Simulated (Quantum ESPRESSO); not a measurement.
Something may be wrong with this Quantum ESPRESSO 7.5 calculation of NdO.

pw.in

```
&CONTROL
  calculation = 'scf'
  prefix = 'pwscf'
  outdir = './tmp'
  pseudo_dir = './pseudo'
  tprnfor = .true.
  disk_io = 'low'
/
&SYSTEM
  ibrav = 0
  nat = 2
  ntyp = 2
  ecutwfc = 50
  ecutrho = 300
  nbnd = 19
  occupations = 'smearing'
  smearing = 'gaussian'
  degauss = 0.00367493
  nspin = 2
  starting_magnetization(1) = 0.2143
  starting_magnetization(2) = 0
  nosym = .true.
/
&ELECTRONS
  conv_thr = 8d-08
  electron_maxstep = 50
  mixing_beta = 0.3
  mixing_ndim = 12
/
ATOMIC_SPECIES
Nd   144.2420 Nd.GGA_PBE-JTH.UPF
O     15.9990 O.GGA_PBE-JTH.UPF
CELL_PARAMETERS angstrom
   1.2180543600    0.7032440200    3.8863587600
  -1.2180543600    0.7032440200    3.8863587600
   0.0000000000   -1.4064880300    3.8863587600
ATOMIC_POSITIONS crystal
Nd     0.5000000000    0.5000000000    0.5000000000
O      0.0000000000    0.0000000000    0.0000000000
K_POINTS automatic
5 5 5
HUBBARD {ortho-atomic}
U Nd-4f 4.0
```

Potentials or basis: JTH 2.0 PBE.

The run is started by

```sh
$ OMP_NUM_THREADS=1 pw.x -in pw.in > pw.out
```

pw.out:

```text
This program is part of the open-source Quantum ESPRESSO suite
     for quantum simulation of materials; please cite
         "P. Giannozzi et al., J. Phys.:Condens. Matter 21 395502 (2009);
         "P. Giannozzi et al., J. Phys.:Condens. Matter 29 465901 (2017);
         "P. Giannozzi et al., J. Chem. Phys. 152 154105 (2020);
     in publications or presentations arising from this work. More details at

 %%%%%%%%%%%%%%%%%%%%%%%%%%%%%%%%%%%%%%%%%%%%%%%%%%%%%%%%%%%%%%%%%%%%%%%%%%%%%%
     Error in routine card_kpoints (1):
      end of file while reading automatic k points
 %%%%%%%%%%%%%%%%%%%%%%%%%%%%%%%%%%%%%%%%%%%%%%%%%%%%%%%%%%%%%%%%%%%%%%%%%%%%%%

     stopping ...
```

**Question.** What happened, and what is wrong with the input?

**Answer.** The input was rejected before any iteration. The input holds a flaw that was put in on purpose: k-point card without the shift.

The Quantum ESPRESSO run behind this (2 atoms in its input) lasted 0.03 s of wall time on one thread of Arm Neoverse N1. The host was shared with other jobs, which can slow a run.
